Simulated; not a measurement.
Stability checks on a candidate for Be₂B

It was reached by relaxing an invented guess, and it needn't be the stable form of this composition.

The calculation used an electronic-structure code, DFT PBE, scalar-relativistic, plane waves, PAW. Cutoff 420 eV, Γ-centred 22×22×22 mesh (3-atom cell), Gaussian smearing of 0.10 eV, no spin polarisation.

```cif
data_structure
_symmetry_space_group_name_H-M 'P 1'
_symmetry_Int_Tables_number 1
_cell_length_a 3.3652
_cell_length_b 3.3652
_cell_length_c 3.3652
_cell_angle_alpha 134.527
_cell_angle_beta 120.135
_cell_angle_gamma 78.271
_cell_volume 22.80
loop_
_atom_site_label
_atom_site_type_symbol
_atom_site_fract_x
_atom_site_fract_y
_atom_site_fract_z
_atom_site_occupancy
Be1 Be 0.29321 0.79321 0.50000 1
Be2 Be 0.70679 0.20679 0.50000 1
B1 B 0.00000 0.00000 0.00000 1
```

Energies over the elements count from the elements' standard structures at the same level, with no fitted energy shifts.

**Question.** These tests were run: energy against the elements; random kick, then relaxation without symmetry; phonons at Γ. What do they show?

**Answer.**

```json
{"test": "energy against the elements", "result": "+0.07 eV/atom"}
{"test": "random kick, then relaxation without symmetry", "result": "returns"}
{"test": "phonons at Γ", "result": "lowest optical mode 476 cm⁻¹"}
```

It fails one test: energy against the elements. It may still be a metastable minimum.

The cell is a metal run without spin; a magnetic state may lie lower. The kick test ran on a coarse mesh. The run for the phonons used a 22×22×22 k mesh and Fermi–Dirac smearing of 0.15 eV.

Wall time of the runs, where recorded: PBE single point (6 atoms), 0.47 s; PBE cell relaxation (3 runs, 3 to 6 atoms), 1.8 to 42 s each; PBE phonon run, 38 s. They ran on one thread of AMD EPYC 9R45 (Zen 5). Launch command: `dft run input.yaml --threads 1 --pin off --max-ram 2560MiB --backend cpu --events-out ev --progress --plain --runs-dir out`. Each time covers all that its run computed. The hosts were shared, and the program was a development build.
